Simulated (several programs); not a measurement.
What each method gives for CsCl (NiAs type)

CsCl (NiAs type), relaxed with r2SCAN in the unnamed code, was computed with several methods. Space group P6_3/mmc (No. 194), hexagonal; conventional cell a = 4.817 Å, c = 8.514 Å, 42.77 Å³ an atom. Cs is surrounded by 6 Cl at 3.50 Å; Cl is surrounded by 6 Cs at 3.50 Å. These are computed values for a spin-unpolarised cell that may be hypothetical; none is a measurement.

```cif
data_structure
_symmetry_space_group_name_H-M 'P 1'
_symmetry_Int_Tables_number 1
_cell_length_a 4.8169
_cell_length_b 4.8169
_cell_length_c 8.5136
_cell_angle_alpha 90.000
_cell_angle_beta 90.000
_cell_angle_gamma 120.000
_cell_volume 171.07
loop_
_atom_site_label
_atom_site_type_symbol
_atom_site_fract_x
_atom_site_fract_y
_atom_site_fract_z
_atom_site_occupancy
Cs1 Cs 0.00000 0.00000 0.00000 1
Cs2 Cs 0.00000 0.00000 0.50000 1
Cl1 Cl 0.33333 0.66667 0.25000 1
Cl2 Cl 0.66667 0.33333 0.75000 1
```

Gaps and times are for a single point on this cell; volume and bulk modulus come from each method's own relaxation or energy curve at fixed shape, which is too stiff where a cell has free coordinates or axes. Times are rough, from shared hosts (Arm Neoverse V1; NVIDIA H100 80GB HBM3). Each method has its own mesh and cell size. A double dagger marks a value from a curve with shape and coordinates held. A star marks a curve whose lowest point is an end point. PM6 (MOPAC), PM7 (MOPAC), GFN2-xTB (tblite) treat a cluster of cells at its zone centre, which samples few k points: where these miss a band edge, the gap comes out too large for that reason alone. Gaps from k meshes are read at a limited set of points (mesh, symmetry points, PBE's band edges), so each method's own least gap may be somewhat smaller. Force fields have no electrons; where one was fitted to this phase, its volume and modulus reflect the fit. xTB and the PM methods were fitted mostly to molecules, and can miss a solid's gap by electronvolts. Minimal bases can be far off for gaps. Times of the plane-wave rungs are withheld (a dash), since they come from other jobs, hosts and meshes; the meshes of hybrids and Hartree-Fock don't converge their gaps to the digits shown. GLLB-SC's gap includes the derivative discontinuity. G0W0 is at finite bands, cutoff and mesh. d marks a direct gap, i an indirect one (no mark: not told apart), a dash a value that wasn't computed or didn't pass its checks.

```
                               method              kind  gap (eV)  own volume (Å³/atom)  bulk modulus (GPa)  atoms computed  processor time
                  ffield.eim (LAMMPS)       force field         –                     –                   –               4               –
                          PM7 (MOPAC)    semi-empirical      5.54                     –                   –         cluster               –
                          PM6 (MOPAC)    semi-empirical      8.00                     –                   –         cluster               –
                    GFN2-xTB (tblite)     tight binding      4.87                     –                   –         cluster               –
     light PBE (260 eV, its own mesh)  light plane-wave    4.85 i                     –                   –               4           1.6 s
                                  PBE         semilocal    4.85 i                 44.26                 12‡               4               –
                       PBE/SZV (CP2K)       small basis    3.33 i               47.55*‡                   –               4               –
                               r2SCAN         semilocal    5.42 i                 42.77                 14‡               4               –
                      PBE/DZVP (CP2K)       small basis    4.83 i                44.32‡                 13‡               4               –
                       GLLB-SC (GPAW)   model potential      9.36                     –                   –               4               –
G0W0@r2SCAN (180 eV screening cutoff)         many-body      7.70                     –                   –               4               –
   G0W0@PBE (260 eV screening cutoff)         many-body      7.46                     –                   –               4               –
```

Against r2SCAN (5.42 eV) the nearest gap at the points sampled is that of PM7 (MOPAC) (+0.12 eV) and the farthest that of GLLB-SC (GPAW) (+3.94 eV). r2SCAN is only a yardstick of convenience: semilocal gaps usually lie below measured ones, which GLLB-SC and hybrids aim to mend.

Volumes against r2SCAN's: PBE +3.5 %.

Runs without a result: GFN1-xTB (tblite) (single point), PBE/single zeta (GPAW) (single point, out of time).

The runs are scalar-relativistic, without spin-orbit coupling.
